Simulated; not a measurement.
# AlRu (Pm-3m) under uniaxial strain along [001]

Aim: how do the optical modes of AlRu (Pm-3m) shift and split under this strain?

Method: DFT PBEsol, scalar-relativistic, plane waves, PAW; PAW set soft_1.

## 1. The starting structure

Symmetry: Pm-3m, No. 221, cubic system. The conventional cell has a = 2.992 Å, b = 2.992 Å, c = 2.992 Å, α = 90.00°, β = 90.00°, γ = 90.00°. Al has 8 Ru at 2.59 Å nearest. Nearest to Ru lie 8 Al at 2.59 Å. Farther neighbours are not listed.

## 2. Relaxation

Harmonic phonons are second derivatives at a point where the forces vanish, and they are wanted at zero stress, so atoms and cell are relaxed first.

The input, input.yaml:

```yaml
crystal:
  lattice:
    - [2.9916, 0.0, 0.0]
    - [0.0, 2.9916, 0.0]
    - [0.0, 0.0, 2.9916]
  atoms:
    - { symbol: Al, position: [0.0, 0.0, 0.0] }
    - { symbol: Ru, position: [0.5, 0.5, 0.5] }
kpoints:
  mp_grid: { grid: [14, 14, 14] }
hamiltonian:
  xc: pbesol
  pseudopotentials: { kind: paw, paw: { folder: soft_1 }, xc_functional: pbe }
scf:
  occupations: { method: gaussian, width: 0.1 }
output:
  forces: true
  stress: true
  eigenvalues: true
relax:
  adjacent_minimum: "off"
  f_tol: 0.005
  max_steps: 80
  cell: { stress_tol: 0.05 }
```

Launch:

```bash
dft run input.yaml --threads 4 --pin off --max-ram 10240MiB --backend cpu --events-out ev --progress --plain --runs-dir out
```

Numbers of over 12 decimals in the logs are rounded to 6 here.

Output:

```text
Engine: dft, x86_64-unknown-linux-gnu
Pseudopotentials: kind: paw
Pseudopotential: Al, paw, valence charge 3, recommended cutoff 420 eV (normal), soft_1/Al.paw
Pseudopotential: Ru, paw, valence charge 16, recommended cutoff 420 eV (normal), soft_1/Ru.paw
Functional definition: PBEsol
  exchange = pbesol_x
  correlation = pbesol_c
Crystal: 2 atoms, lattice volume = 26.774 Å³
Basis set: ecut = 420 eV, 485 PW (Γ), exchange–correlation on 40×40×40 points (8 copies of the dense FFT grid, shifted against one another)
Bands: 14, of which v1, the nominal top of the filled ones, is band 10 counted from 1 (9 counted from 0)
Symmetry: 48 space group operations
Space group: Pm-3m (ITA 221), of the structure as read, at distance tolerance 3.0e-5 Å
k-points: 120 of 2744
Non-local potential: Al, projectors of the file, l = 0: 2, l = 1: 2, l = 2: 1
Non-local potential: Ru, projectors of the file, l = 0: 3, l = 1: 2, l = 2: 2, l = 3: 1
PAW form: soft (Blöchl's): semilocal exchange-correlation on the pseudo side does not see the compensation charge
PAW frozen core: Al, regenerated for the run's functional, and the local potential with it (the file was generated under x = pbe(κ = 0.804, μ = 0.219515), c = pbe(β = 0.066725))
PAW frozen core: Ru, regenerated for the run's functional, and the local potential with it (the file was generated under x = pbe(κ = 0.804, μ = 0.219515), c = pbe(β = 0.066725))
PAW one-centre angular grid: Al, 110 points (default); XC on 64 Gauss nodes
PAW one-centre angular grid: Ru, 590 points (default); XC on 64 Gauss nodes
Initial density: superposition of atomic densities (chi_scale 0.1, normalization cell, long waves kept (reshape's long-wave potential 0.00 eV rms))
Initial wavefunctions: pseudopotential atomic-orbital guess
Functional: x = pbesol(κ = 0.804, μ = 0.123457), c = pbesol(β = 0.046)
SCF iter   1: F=—  HF=-6343.380031 eV  |F-HF|=—  |Δ(HF+E_count)|=         —  Δρ=1.16e-1  dr2=4.36e0  ethr=3.10e-3  ⟨swp⟩=4.8  Hψ=8512  notcnv=0
preconditioner: auto → none  [metal: Δε(μ)=0.017 eV  Ē_g=8.773 eV  σ=0.100 eV  W_gap=0.10  n_scr=6 (ndim 8)  ℏωp=23.8 eV  f_vac=0.000  D(μ)=1.37/eV (n_scr^D=18)  sad-step TF]
SCF iter   2: F=—  HF=-6342.711773 eV  |F-HF|=—  |Δ(HF+E_count)|=   6.68e-1  Δρ=6.89e-2  dr2=1.59e0  ethr=3.10e-3  ⟨swp⟩=2.9  Hψ=3920  notcnv=0  defer=29
SCF iter   3: F=—  HF=-6342.346595 eV  |F-HF|=—  |Δ(HF+E_count)|=   3.65e-1  Δρ=3.98e-3  dr2=4.62e-3  ethr=3.10e-3  ⟨swp⟩=2.2  Hψ=2801  notcnv=0  defer=29
SCF iter   4: F=—  HF=-6342.345865 eV  |F-HF|=—  |Δ(HF+E_count)|=   7.29e-4  Δρ=4.95e-4  dr2=1.30e-5  ethr=2.43e-5  ⟨swp⟩=1.5  Hψ=2747  notcnv=0  defer=18
SCF iter   5: F=—  HF=-6342.345890 eV  |F-HF|=—  |Δ(HF+E_count)|=   2.48e-5  Δρ=1.31e-4  dr2=3.45e-6  ethr=6.84e-8  ⟨swp⟩=2.0  Hψ=2801  notcnv=0  defer=18
SCF iter   6: F=-6342.345889 eV  HF=-6342.345889 eV  |F-HF|=1.24e-8  |Δ(HF+E_count)|=   9.95e-7  Δρ=7.86e-6  dr2=1.50e-8  ethr=5.26e-10  ⟨swp⟩=4.0  Hψ=7546  notcnv=0
SCF 1 converged in 6 iterations: F = -6342.345889 eV  dr2 = 1.50e-8
  greatest PAW one-centre occupation: 1.000 electrons in one spin orbital (limit 2), on the Ru atom at site 1 (counted from 0), in its partial waves of l = 0
relax step   1: F+E_penalty+E_count = -6342.34588909 eV  Δ(F+E_penalty+E_count) = +0.000e0 eV  max|allowed force component| = 4.063e-29 eV/Å  Δτ_max = 0.0000 Å  P = -3.285 GPa  Ω = 26.774 Å³  (6 SCF iters, dr2 threshold 1.00e-7 eV, accepted)
Crystal: 2 atoms, lattice volume = 26.257 Å³
Initial density: handed on by an earlier stage of this run
Initial wavefunctions: those handed on with the density
iter 1 solved again at ethr=1.13e-5 eV; its pass at ethr=3.10e-3 eV (dr2=2.14e-3 eV) is discarded
SCF iter   1: F=—  HF=-6342.350723 eV  |F-HF|=—  |Δ(HF+E_count)|=         —  Δρ=2.34e-3  dr2=1.98e-3  ethr=1.13e-5  ⟨swp⟩=1.0  Hψ=10517  notcnv=0
preconditioner: auto → none  [metal: Δε(μ)=0.024 eV  Ē_g=9.045 eV  σ=0.100 eV  W_gap=0.13  n_scr=6 (ndim 8)  ℏωp=24.0 eV  f_vac=0.000  D(μ)=1.84/eV (n_scr^D=18)]
SCF iter   2: F=—  HF=-6342.350306 eV  |F-HF|=—  |Δ(HF+E_count)|=   4.18e-4  Δρ=8.52e-4  dr2=2.35e-4  ethr=1.04e-5  ⟨swp⟩=1.1  Hψ=1704  notcnv=0
SCF iter   3: F=—  HF=-6342.350241 eV  |F-HF|=—  |Δ(HF+E_count)|=   6.44e-5  Δρ=1.18e-4  dr2=3.78e-6  ethr=1.24e-6  ⟨swp⟩=2.0  Hψ=1996  notcnv=0
SCF iter   4: F=—  HF=-6342.350268 eV  |F-HF|=—  |Δ(HF+E_count)|=   2.64e-5  Δρ=1.75e-5  dr2=1.71e-8  ethr=1.99e-8  ⟨swp⟩=2.3  Hψ=2270  notcnv=0
iter 5 did not close the SCF: its close was put off for the readings that it lacked (scf_convergence_deferred on its scf_iter line)
SCF iter   5: F=-6342.350268 eV  HF=-6342.350268 eV  |F-HF|=3.62e-10  |Δ(HF+E_count)|=   1.24e-8  Δρ=1.17e-6  dr2=4.67e-10  ethr=9.00e-11  ⟨swp⟩=2.1  Hψ=2391  notcnv=0
SCF iter   6: F=-6342.350268 eV  HF=-6342.350268 eV  |F-HF|=1.18e-11  |Δ(HF+E_count)|=  1.11e-10  Δρ=2.37e-7  dr2=1.77e-11  ethr=2.46e-12  ⟨swp⟩=1.0  Hψ=4464  notcnv=0
SCF 2 converged in 6 iterations: F = -6342.350268 eV  dr2 = 1.77e-11
relax step   2: F+E_penalty+E_count = -6342.35026761 eV  Δ(F+E_penalty+E_count) = -4.379e-3 eV  max|allowed force component| = 3.147e-30 eV/Å  Δτ_max = 0.0000 Å  P = +0.894 GPa  Ω = 26.257 Å³  energy of the carried Pulay correction = +4.033e-4 eV  (6 SCF iters, dr2 threshold 2.00e-7 eV, accepted)
Crystal: 2 atoms, lattice volume = 26.366 Å³
iter 1 solved again at ethr=4.48e-7 eV; its pass at ethr=3.10e-3 eV (dr2=8.51e-5 eV) is discarded
SCF iter   1: F=—  HF=-6342.350473 eV  |F-HF|=—  |Δ(HF+E_count)|=         —  Δρ=4.92e-4  dr2=8.84e-5  ethr=4.48e-7  ⟨swp⟩=2.0  Hψ=9390  notcnv=0
preconditioner: auto → none  [metal: Δε(μ)=0.018 eV  Ē_g=9.019 eV  σ=0.100 eV  W_gap=0.10  n_scr=6 (ndim 8)  ℏωp=24.0 eV  f_vac=0.000  D(μ)=1.86/eV (n_scr^D=18)]
SCF iter   2: F=—  HF=-6342.350480 eV  |F-HF|=—  |Δ(HF+E_count)|=   7.18e-6  Δρ=1.80e-4  dr2=1.05e-5  ethr=4.48e-7  ⟨swp⟩=1.1  Hψ=1720  notcnv=0
SCF iter   3: F=—  HF=-6342.350477 eV  |F-HF|=—  |Δ(HF+E_count)|=   3.00e-6  Δρ=2.79e-5  dr2=2.42e-7  ethr=5.52e-8  ⟨swp⟩=1.7  Hψ=1936  notcnv=0
iter 4 did not close the SCF: its close was put off for the readings that it lacked (scf_convergence_deferred on its scf_iter line)
SCF iter   4: F=-6342.350477 eV  HF=-6342.350477 eV  |F-HF|=4.12e-10  |Δ(HF+E_count)|=   4.55e-8  Δρ=4.05e-6  dr2=9.97e-10  ethr=1.28e-9  ⟨swp⟩=2.1  Hψ=2104  notcnv=0
iter 5 did not close the SCF: its close was put off for the readings that it lacked (scf_convergence_deferred on its scf_iter line)
SCF iter   5: F=-6342.350477 eV  HF=-6342.350477 eV  |F-HF|=5.18e-11  |Δ(HF+E_count)|=  5.50e-10  Δρ=4.92e-7  dr2=6.11e-11  ethr=5.25e-12  ⟨swp⟩=2.6  Hψ=2876  notcnv=0
SCF iter   6: F=-6342.350477 eV  HF=-6342.350477 eV  |F-HF|=3.64e-12  |Δ(HF+E_count)|=  1.00e-11  Δρ=6.53e-8  dr2=1.03e-12  ethr=1.00e-12  ⟨swp⟩=1.0  Hψ=3840  notcnv=0
SCF 3 converged in 6 iterations: F = -6342.350477 eV  dr2 = 1.03e-12
relax step   3: F+E_penalty+E_count = -6342.35047695 eV  Δ(F+E_penalty+E_count) = -2.093e-4 eV  max|allowed force component| = 3.188e-30 eV/Å  Δτ_max = 0.0000 Å  P = -0.023 GPa  Ω = 26.366 Å³  energy of the carried Pulay correction = +3.177e-4 eV  (6 SCF iters, dr2 threshold 2.00e-7 eV, accepted)
Initial wavefunctions: pseudopotential atomic-orbital guess (no wavefunctions were taken with the density)
iter 1 solved again at ethr=1.13e-8 eV; its pass at ethr=3.10e-3 eV (dr2=2.15e-6 eV) is discarded
SCF iter   1: F=—  HF=-6342.350145 eV  |F-HF|=—  |Δ(HF+E_count)|=         —  Δρ=2.66e-5  dr2=2.16e-8  ethr=1.13e-8  ⟨swp⟩=3.2  Hψ=13716  notcnv=0
preconditioner: auto → none  [metal: Δε(μ)=0.021 eV  Ē_g=9.017 eV  σ=0.100 eV  W_gap=0.12  n_scr=6 (ndim 8)  ℏωp=24.0 eV  f_vac=0.000  D(μ)=1.86/eV (n_scr^D=18)]
SCF iter   2: F=—  HF=-6342.350170 eV  |F-HF|=—  |Δ(HF+E_count)|=   2.54e-5  Δρ=1.25e-5  dr2=4.26e-9  ethr=1.13e-10  ⟨swp⟩=2.0  Hψ=2716  notcnv=0
SCF iter   3: F=—  HF=-6342.350170 eV  |F-HF|=—  |Δ(HF+E_count)|=   1.23e-8  Δρ=1.92e-6  dr2=1.22e-10  ethr=2.24e-11  ⟨swp⟩=2.7  Hψ=2818  notcnv=0
iter 4 did not close the SCF: its close was put off for the readings that it lacked (scf_convergence_deferred on its scf_iter line)
SCF iter   4: F=-6342.350170 eV  HF=-6342.350170 eV  |F-HF|=1.36e-11  |Δ(HF+E_count)|=  3.05e-10  Δρ=4.10e-7  dr2=6.78e-12  ethr=1.00e-12  ⟨swp⟩=1.6  Hψ=2364  notcnv=0
iter 5 did not close the SCF: its close was put off for the readings that it lacked (scf_convergence_deferred on its scf_iter line)
SCF iter   5: F=-6342.350170 eV  HF=-6342.350170 eV  |F-HF|=1.82e-12  |Δ(HF+E_count)|=  1.36e-11  Δρ=5.72e-8  dr2=5.64e-13  ethr=1.00e-12  ⟨swp⟩=1.0  Hψ=1680  notcnv=0
iter 6 did not close the SCF: its close was put off for the readings that it lacked (scf_convergence_deferred on its scf_iter line)
SCF iter   6: F=-6342.350170 eV  HF=-6342.350170 eV  |F-HF|=0.00e0  |Δ(HF+E_count)|=  1.82e-12  Δρ=4.06e-9  dr2=2.79e-15  ethr=1.00e-12  ⟨swp⟩=1.0  Hψ=1680  notcnv=0
iter 7 did not close the SCF: its close was put off for the readings that it lacked (scf_convergence_deferred on its scf_iter line)
SCF iter   7: F=-6342.350170 eV  HF=-6342.350170 eV  |F-HF|=1.82e-12  |Δ(HF+E_count)|=    0.00e0  Δρ=8.76e-10  dr2=1.79e-16  ethr=1.00e-12  ⟨swp⟩=1.0  Hψ=1680  notcnv=0
SCF iter   8: F=-6342.350170 eV  HF=-6342.350170 eV  |F-HF|=1.82e-12  |Δ(HF+E_count)|=  1.82e-12  Δρ=1.85e-10  dr2=2.56e-18  ethr=1.00e-12  ⟨swp⟩=2.0  Hψ=4306  notcnv=0
SCF 4 converged in 8 iterations: F = -6342.350170 eV  dr2 = 2.56e-18
relax step   4: F+E_penalty+E_count = -6342.35017004 eV  Δ(F+E_penalty+E_count) = +3.069e-4 eV  max|allowed force component| = 3.188e-30 eV/Å  Δτ_max = 0.0000 Å  P = -0.028 GPa  Ω = 26.366 Å³  stress off target by 2.79e-2 GPa  SCF on the basis re-selected at this cell (its energy is not comparable with the rows above)  (8 SCF iters)
basis re-selected at this cell: Δ(F+E_penalty+E_count) = +3.069e-4 eV, ΔP = -0.005 GPa vs the last step (what re-selecting the basis moved, of the pressure what is left beyond the Pulay correction that the steps carried, after the strain that the cell walked since its last selection, with what the two solves' SCF thresholds leave and, on support functions, any second-order correction that the steps lacked; it is no m [...]
SCF converged after 8 iterations
Free energy (F): -6342.350170 eV
Harris-Foulkes:  -6342.350170 eV  (|F-HF|=1.82e-12)
Internal energy: -6342.340882 eV  (E = F + TS)
E sigma→0 (E₀):  -6342.345526 eV
Entropy (-TS):   -0.009288 eV (-4.644 meV/atom)
Fermi energy:    16.177682 eV
--- Per-component energies (eV) ---
  E_band       = -118.719749
  E_kinetic    = 488.708796
  E_local      = -1797.786361  (includes V_loc(G=0)·N_el)
  E_nonlocal   = 427.499847
  E_hartree    = 651.146141
  E_xc         = -208.492801
  E_vxc        = -246.448184  (∫ρ·V_xc dr)
  E_paw        = -3898.628109  (= ΣΔE_a)
  E_vpaw       = -292.986779  (= ΣTr[D̂ρ^β])
  E_aug_tail   = 0.000651  (compensation charges beyond the density's cutoff)
  E_ewald      = -2005.061481
  E_core_change = 0.272436  (= ΣΔE_core)
  E_smearing   = -0.009288  (= −TS)
  E_closure    = 0.000000  (closes the sum)
  Σ components = -6342.350170   (vs F -6342.350170, Δ=0.00e0)
--- Forces (eV/Å), atoms counted from 1 ---
  atom   1  Al    -0.00000000     0.00000000     0.00000000
  atom   2  Ru     0.00000000     0.00000000     0.00000000
  max |Σ_I F_I| component: 6.31e-30 eV/Å
--- Stress (GPa, compression-positive) ---
       -0.027908       0.000000      -0.000000
        0.000000      -0.027908       0.000000
       -0.000000       0.000000      -0.027908
  P = ⅓ Tr σ = -0.0279 GPa (-0.279 kbar)
--- Band table (eV; the first three rows and the last of 120) ---
  k-point 0: bands = [... 6 lower, 12.5057, 16.3747, 16.3747, 16.3747, 22.3188, 22.3188, 22.3188, 27.2242]
  k-point 1: bands = [... 6 lower, 12.5421, 16.2478, 16.2478, 16.3872, 21.8353, 22.5194, 22.5194, 26.9927]
  k-point 2: bands = [... 6 lower, 12.6419, 15.9248, 15.9248, 16.4225, 20.8101, 23.0640, 23.0640, 26.3920]
  k-point 119: bands = [... 6 lower, 11.4647, 17.8450, 17.8450, 18.8744, 20.3135, 20.3135, 20.3135, 24.8935]
--- Relaxed structure (3 steps of the walk, 3 accepted, 1 SCFs on fresh bases) ---
  F+E_penalty+E_count = -6342.35017004 eV   max|allowed force component| = 3.188e-30 eV/Å   (the final SCF, on the basis selected at the relaxed cell)
  cell:  # Å, volume = 26.3658 Å³
    - [2.976325, 0, 0]
    - [0, 2.976325, 0]
    - [0, 0, 2.976325]
  atoms:
    - { symbol: Al, position: [0, 0, 0] }
    - { symbol: Ru, position: [0.5, 0.5, 0.5] }
```

It took 2.4 s on 4 threads of Intel Xeon Platinum 8488C (Sapphire Rapids), shared host; peak memory 0.41 GiB.

The steps of the relaxation:

```
step  energy less that of the first step (eV)  largest force component (eV/Å)  pressure (GPa)  volume (Å³)
   1                                   0.0000                          0.0000           -3.29        26.77
   2                                  -0.0044                          0.0000            0.89        26.26
   3                                  -0.0046                          0.0000           -0.02        26.37
  4*                                  -0.0043                          0.0000           -0.03        26.37
```

Relaxation steps marked * repeat the geometry before them on a plane-wave basis chosen anew for their cell, so energy and pressure can jump there.

Forces are held to the 48 operations that the run works with; a distortion that breaks them can't arise in this run.

```
conventional cell, symmetrised  before  after  change
                         a (Å)   2.992  2.976  -0.5 %
                         b (Å)   2.992  2.976  -0.5 %
                         c (Å)   2.992  2.976  -0.5 %
              volume (Å³/atom)   13.39  13.18  -1.5 %
```

The relaxed structure:

```cif
data_structure
_symmetry_space_group_name_H-M 'P 1'
_symmetry_Int_Tables_number 1
_cell_length_a 2.9763
_cell_length_b 2.9763
_cell_length_c 2.9763
_cell_angle_alpha 90.000
_cell_angle_beta 90.000
_cell_angle_gamma 90.000
_cell_volume 26.37
loop_
_atom_site_label
_atom_site_type_symbol
_atom_site_fract_x
_atom_site_fract_y
_atom_site_fract_z
_atom_site_occupancy
Al1 Al 0.00000 0.00000 0.00000 1
Ru2 Ru 0.50000 0.50000 0.50000 1
```

Numbers from this step:

```
pressure          : -0.02791 GPa
volume per atom   : 13.18 Å³
gap on the k-mesh : 0 eV
```

In this step the volume went from 13.39 to 13.18 Å³/atom.

## 3. Tight relaxation

Phonons need small forces and stress, so the relaxation is finished with tight tolerances on 16×16×16 k points.

input.yaml, the sections that differ from step 2:

```yaml
crystal:
  lattice:
    - [2.9763250966, 0.0, 0.0]
    - [0.0, 2.9763250966, 0.0]
    - [0.0, 0.0, 2.9763250966]
  atoms:
    - { symbol: Al, position: [0.0, 0.0, 0.0] }
    - { symbol: Ru, position: [0.5, 0.5, 0.5] }
kpoints:
  mp_grid: { grid: [16, 16, 16] }
scf:
  occupations: { method: methfessel_paxton, width: 0.2 }
relax:
  adjacent_minimum: "off"
  f_tol: 0.001
  max_steps: 60
  cell: { stress_tol: 0.01 }
# hamiltonian, output: as in step 2
```

Output:

```text
[...]
Crystal: 2 atoms, lattice volume = 26.366 Å³
Basis set: ecut = 420 eV, 485 PW (Γ), exchange–correlation on 40×40×40 points (8 copies of the dense FFT grid, shifted against one another)
Bands: 14, of which v1, the nominal top of the filled ones, is band 10 counted from 1 (9 counted from 0)
Symmetry: 48 space group operations
[...]
k-points: 165 of 4096
[...]
k-point 164: bands = [... 6 lower, 11.4700, 17.8493, 17.8493, 18.8853, 20.3198, 20.3198, 20.3198, 24.9045]
--- Relaxed structure (3 steps of the walk, 3 accepted, 1 SCFs on fresh bases) ---
[...]
cell:  # Å, volume = 26.3573 Å³
    - [2.976006, 0, 0.0]
    - [0, 2.976006, 0]
    - [0.0, 0, 2.976006]
  atoms:
    - { symbol: Al, position: [0, 0, 0.0] }
    - { symbol: Ru, position: [0.5, 0.5, 0.5] }
[key lines of the parts left out:]
SCF converged after 5 iterations
Free energy (F): -6342.349559 eV
Fermi energy:    16.200794 eV
P = ⅓ Tr σ = -0.0002 GPa (-0.002 kbar)
```

Wall time 2.8 s (4 threads); peak memory 0.44 GiB.

Little changed from the start: no atom moved by 0.005 Å and no cell edge by 0.1 %.

Numbers from this step:

| Quantity | Value |
| --- | --- |
| pressure | -2.00e-4 GPa |

The forces vanish by symmetry and the pressure is 0.000 GPa, within the tolerances set. The cell now holds 13.18 Å³/atom.

## 4. Modes at rest

The force constants come from the linear response of the density to a displacement.

The modes at rest are the reference of the series.

input.yaml, the sections that differ from step 3:

```yaml
crystal:
  lattice:
    - [2.9760064482, 0.0, 0.0]
    - [0.0, 2.9760064482, 0.0]
    - [0.0, 0.0, 2.9760064482]
  atoms:
    - { symbol: Al, position: [0.0, 0.0, 0.0] }
    - { symbol: Ru, position: [0.5, 0.5, 0.5] }
output:
  eigenvalues: true
phonons:
  method: dfpt
# kpoints, hamiltonian, scf: as in step 3
# relax: removed
```

Output:

```text
[...]
Crystal: 2 atoms, lattice volume = 26.357 Å³
Basis set: ecut = 420 eV, 485 PW (Γ), exchange–correlation on 40×40×40 points (8 copies of the dense FFT grid, shifted against one another)
Bands: 14, of which v1, the nominal top of the filled ones, is band 10 counted from 1 (9 counted from 0)
Symmetry: 48 space group operations
k-points: 405 of 4096 (irreducible under 8 space group operations, time reversal used)
[...]
SCF iter   1: F=—  HF=-6343.381179 eV  |F-HF|=—  |Δ(HF+E_count)|=         —  Δρ=1.17e-1  dr2=4.25e0  ethr=3.10e-3  ⟨swp⟩=4.8  Hψ=27159  notcnv=0
[...]
SCF iter   8: F=-6342.349559 eV  HF=-6342.349559 eV  |F-HF|=0.00e0  |Δ(HF+E_count)|=  1.82e-12  S|Δr|=    0.00e0  Δρ=3.34e-8  dr2=1.34e-13  ethr=1.00e-12  ⟨swp⟩=3.0  Hψ=20661  notcnv=0
SCF 1 converged in 8 iterations: F = -6342.349559 eV  dr2 = 1.34e-13
[...]
DFPT response loops at Γ: preconditioner auto → Kerker (q_TF=auto, 2.583 Å⁻¹) (partly filled bands, converged f_vac=0.000); β = 1.00, the filter's whole step (`scf.mixing.beta` (0.50) is not read by the response loops under this deck's `scf.mixing.preconditioner`; to damp them name `kerker` or `kerker_dos`, under which they read `scf.mixing.beta`, and type it under 1.00, their step now; both keys bind the ground state too); Broyden in place of MSR1
SCF converged after 8 iterations
[...]
Free energy (F): -6342.349559 eV
[...]
Internal energy: -6342.348261 eV  (E = F + TS)
E sigma→0 (E₀):  -6342.349234 eV
Entropy (-TS):   -0.001298 eV (-0.649 meV/atom)
Fermi energy:    16.200794 eV
[...]
--- Band table (eV; the first three rows and the last of 405) ---
  k-point 0: bands = [... 6 lower, 12.5077, 16.3820, 16.3820, 16.3820, 22.3280, 22.3280, 22.3280, 27.2328]
  k-point 1: bands = [... 6 lower, 12.5360, 16.2838, 16.2838, 16.3916, 21.9482, 22.4826, 22.4826, 27.0538]
  k-point 2: bands = [... 6 lower, 12.6131, 16.0249, 16.0249, 16.4192, 21.0919, 22.9112, 22.9112, 26.5748]
  k-point 404: bands = [... 6 lower, 11.4700, 17.8493, 17.8493, 18.8853, 20.3198, 20.3198, 20.3198, 24.9045]
--- Phonons (Γ-DFPT): 2 representative perturbations + reference, on 405 of 4096 k-points (Σ response iterations 6) ---
  k mesh reduced under 8 symmetry operations, with k and −k counted as one. Each operation leaves every solved perturbation unchanged. A smaller set is not used because it would not reduce the number of displacements times k-points to solve
  ASR residual: 1.434e-5 → 0.000e0 eV/Å²; symmetrization residual: 2.532e-6 eV/Å²
  ASR residual per site (eV/Å²): 1.43e-5 9.85e-6
  Γ frequencies (cm⁻¹): 0.00 0.00 0.00 321.47 321.47 321.47
  non-analytic LO–TO correction: not included (Born effective charges unavailable; polar crystals: no LO–TO splitting at Γ)
```

It took 7.7 s on 4 threads; peak memory 0.73 GiB.

Numbers from this step:

| Quantity | Value |
| --- | --- |
| sum-rule residual before enforcement | 1.43e-5 eV/Å² |
| point group | m-3m |
| highest optical mode at the zone centre (no LO-TO term) | 321.5 cm⁻¹ |
| lowest optical zone-centre mode | 321.5 cm⁻¹ |

Patterns of degenerate modes are one choice out of their space. The modes at Γ (shares of kinetic energy by element, %):

```
mode  frequency (cm⁻¹)  symmetry  Al %  Ru %
   1               0.0  acoustic    21    79
   2               0.0  acoustic    21    79
   3               0.0  acoustic    21    79
   4             321.5       T1u    79    21
   5             321.5       T1u    79    21
   6             321.5       T1u    79    21
```

Displacements in mode 4 (321.5 cm⁻¹), the largest set to 1:
```
Al1  0.00  0.00  1.00
Ru2  0.00  0.00 -0.27
```

Before it was imposed, the acoustic sum rule was missed by 1.4e-5 eV/Å². Small misses are needed for a sound result but don't prove that mesh and cutoff are converged. The lowest optical mode is real, 321 cm⁻¹.

(Part 1 of 2 ends here.)

[Logs are printed without paths, hosts, clocks, repeated set-up lines and the standing remarks that a program may print on its own settings, such as how far it seeks lower states.]

[Hosts, paths, dates, database ids (printed as entryN), source tags and the programs' standing remarks are cut or masked in the printed files.]
